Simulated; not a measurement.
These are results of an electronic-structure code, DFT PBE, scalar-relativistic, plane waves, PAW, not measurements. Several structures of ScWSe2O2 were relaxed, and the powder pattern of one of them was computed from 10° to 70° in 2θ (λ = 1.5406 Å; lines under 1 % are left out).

Cu Kα1 powder pattern (kinematic, no thermal factors).
```tsv
2θ (°)	relative intensity
10.43	100
15.67	30
31.61	21
32.05	19
33.37	22
35.46	27
37.09	1
38.22	51
41.55	38
42.63	4
45.33	20
48.28	5
49.51	19
54.03	5
54.05	4
56.29	15
56.57	14
57.42	9
58.81	6
58.86	5
59.98	3
63.98	4
66.00	2
66.09	1
66.26	3
67.03	3
68.31	4
69.35	1
69.39	3
```

Task: Which structure gives it?
A.

Space group Fmm2 (No. 42). a = 7.337 Å, b = 7.622 Å, c = 8.563 Å, α = 90.00°, β = 90.00°, γ = 90.00°
```tsv
atom	site	symmetry	x	y	z
Sc	4a	mm2	0.5000	0.0000	0.5619
W	4a	mm2	0.5000	0.0000	0.9479
Se	8c	m..	0.5000	0.7463	0.7853
O	8d	.m.	0.7779	0.0000	0.5406
```

B.

Space group Pmm2 (No. 25). a = 2.937 Å, b = 3.020 Å, c = 10.400 Å, α = 90.00°, β = 90.00°, γ = 90.00°
```json
{"atom": "Sc", "site": "1d", "symmetry": "mm2", "x": "0.5000", "y": "0.5000", "z": "0.1077"}
{"atom": "W", "site": "1c", "symmetry": "mm2", "x": "0.5000", "y": "0.0000", "z": "0.6113"}
{"atom": "Se", "site": "1d", "symmetry": "mm2", "x": "0.5000", "y": "0.5000", "z": "0.8033"}
{"atom": "Se", "site": "1c", "symmetry": "mm2", "x": "0.5000", "y": "0.0000", "z": "0.3409"}
{"atom": "O", "site": "1a", "symmetry": "mm2", "x": "0.0000", "y": "0.0000", "z": "0.0758"}
{"atom": "O", "site": "1b", "symmetry": "mm2", "x": "0.0000", "y": "0.5000", "z": "0.5609"}
```

C.

Space group P3m1 (No. 156). a = 3.266 Å, b = 3.266 Å, c = 16.952 Å, α = 90.00°, β = 90.00°, γ = 120.00°
```tsv
atom	site	symmetry	x	y	z
Sc	1b	3m.	0.3333	0.6667	0.4787
W	1a	3m.	0.0000	0.0000	0.1235
Se	1b	3m.	0.3333	0.6667	0.0233
Se	1b	3m.	0.3333	0.6667	0.2236
O	1a	3m.	0.0000	0.0000	0.5392
O	1a	3m.	0.0000	0.0000	0.4172
```

Result: C. Its strongest line, at 2θ = 10.43°, has d = λ/(2 sin θ) = 8.476 Å and is the (0 0 2) reflection of the conventional P3m1 cell with a = 3.266 Å, c = 16.952 Å. The others have their strongest lines at 19.7° (A); 30.4° (B).

The cells needn't be stable.
